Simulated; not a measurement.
Na₃P, Na₃Sb, Na₃Bi: one prototype (BiF3 type), with P, Sb, Bi on the same site. Each was relaxed with r2SCAN in a plane-wave code, and the gaps are read on those cells (d direct, i indirect). No spin polarisation and no zero-point or thermal terms; whether a cell exists isn't addressed.

```tsv
compound	a (Å)	gap, PBE (eV)	gap, r2SCAN (eV)	gap, HSE06 (eV)
Na3P	6.916	0.69 d (Γ)	1.31 d (Γ)	1.37 d (Γ)
Na3Sb	7.462	0.50 d (Γ)	1.14 d (Γ)	1.09 d (Γ)
Na3Bi	7.604	0	0.25 d (Γ)	0.13 d (Γ)
```

From Na₃P to Na₃Sb, a changes by +0.545 Å and the HSE06 gap by -0.27 eV. From Na₃Sb to Na₃Bi, a changes by +0.142 Å and the HSE06 gap by -0.96 eV.

Spin-orbit coupling is left out; in compounds of Pb, Bi, Tl or Hg it can lower a gap by up to about 1 eV, split its edges or invert the bands.

The meshes of the hybrids are coarse, so their gaps aren't converged to the digits shown.

Cost: 17 timed runs behind this (inputs of 4 atoms) needed 3.2 to 56 s of wall time each (median 11 s), on 2 threads of Arm Neoverse N1 or Arm Neoverse V1. The hosts were shared with other jobs. The program was a development build.
